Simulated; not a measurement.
Method: r²SCAN, scalar-relativistic; no spin polarisation; PAW, 500 eV, 10×10×10 k-mesh, Gaussian smearing of 0.05 eV; PAW files: the program's generated set soft_2.

A crystal of composition XP, relaxed at this level of theory, gives this pattern between 10° and 80°.

Cu Kα1 powder pattern (kinematic, no thermal factors).
```tsv
2θ (°)	relative intensity
23.67	28
25.92	83
35.38	100
45.72	28
48.43	8
52.12	23
53.30	12
55.74	22
59.11	24
68.79	17
72.80	10
74.86	10
75.94	1
77.78	22
```

Q: Which lattice and cell does the pattern come from?

A: Hexagonal, space group P-6m2 (No. 187), a = 3.966 Å, b = 3.966 Å, c = 3.756 Å, α = 90.00°, β = 90.00°, γ = 120.00°. The line positions fix the lattice at most, not the space group, and lines under 1 % of the strongest aren't listed; this is the group of the computed cell.

The calculation on XP, where X is one element, gave:

```json
{
 "Band gap": "zero (metallic)",
 "Density of states at the Fermi level": "1.1 states/(eV·atom)",
 "Bader charges": "X 1.67; P -1.67 e",
 "f electrons (orthogonalised atomic orbitals)": "X 0.49",
 "Formation energy from the elements (0 K, uncorrected)": "-1.40 eV/atom",
 "Bulk modulus (Birch–Murnaghan)": "97 GPa",
 "Pressure derivative B0′": "3.6"
}
```

Sites: X on 1a, P on 1f.

Q: Which element is X?
A. Pa
B. Th
C. Ac
D. Ra

A: B. X is Th, so the compound is ThP.

The start was a prototype's sites filled with these elements. The Crystallography Open Database lists the compound in space group Fm-3m (rock salt), so this is a trial structure.

No spin–orbit coupling, a notable omission for heavy elements. The cell is a metal with an odd number of electrons, and spin polarisation wasn't tried.

Wall-clock times with 2 atoms in the input, where recorded: r2SCAN fixed-volume relaxation (5 runs), 35 to 39 s each; r2SCAN single point, 40 s. They ran on 2 threads of Arm Neoverse V1. Launch command: `dft run input.yaml --threads 2 --pin off --max-ram 3072MiB --backend cpu --events-out ev --progress --plain --runs-dir out`. This isn't a like-for-like benchmark. The hosts were shared, and the program was a development build.
